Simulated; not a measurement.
**HgP in the zincblende structure**

Level of theory: DFT, PBEsol, scalar-relativistic, no spin polarisation; plane waves to 420 eV with PAW datasets, 10×10×10 k-mesh, Gaussian smearing of 0.05 eV; PAW files: the program's generated set soft_2.

Space group F-43m (No. 216). a = 5.777 Å, b = 5.777 Å, c = 5.777 Å, α = 90.00°, β = 90.00°, γ = 90.00°
| atom | site | symmetry | x | y | z |
| --- | --- | --- | --- | --- | --- |
| Hg | 4a | -43m | 0.0000 | 0.0000 | 0.0000 |
| P | 4d | -43m | 0.2500 | 0.2500 | 0.7500 |

The cell came from substitution into a structure type; whether the compound takes it is for experiment to say.

The cell above was scaled in volume, its shape and atoms being fixed by the lattice's symmetry. Energies are counted from the cell above.

Cell and atoms are those of this level's equilibrium.

| V (Å³/atom) | ΔE (meV/atom) | P (GPa) |
| --- | --- | --- |
| 23.13 | 9.1 | 3.1 |
| 23.61 | 2.3 | 1.5 |
| 24.09 | 0.0 | 0.1 |
| 24.58 | 1.8 | -1.2 |
| 25.06 | 7.2 | -2.3 |

Problem. What do the points give for the equilibrium volume, the bulk modulus and its pressure derivative (third-order Birch–Murnaghan)?

Solution. V0 = 24.11 Å³/atom, B0 = 67 GPa, B0′ = 5.1.

B0·V0 = 67.2 GPa × 24.11 Å³ = 10.12 eV/atom sets the scale: near the minimum ΔE ≈ ½ B0 V0 x², with x = V/V0 − 1, and a pressure of 0.7 GPa squeezes the volume by about 1 %. At the ends of the curve: x = −4.1 % predicts 8.4 meV/atom and the run gives 9.1; x = +3.9 % predicts 7.8 meV/atom and the run gives 7.2. The lopsidedness is anharmonic: atoms resist being pushed together more than being pulled apart.

For elements this heavy, spin–orbit coupling would shift levels and gaps; it isn't included here. The cell is a metal with an odd number of electrons, and spin polarisation wasn't tried.

Timing: 5 of the runs behind this (PBEsol single point; inputs of 2 atoms) took 1.6 to 5.5 s of wall time each (median 1.7 s), on 4 threads (processor not recorded). The program was a development build.
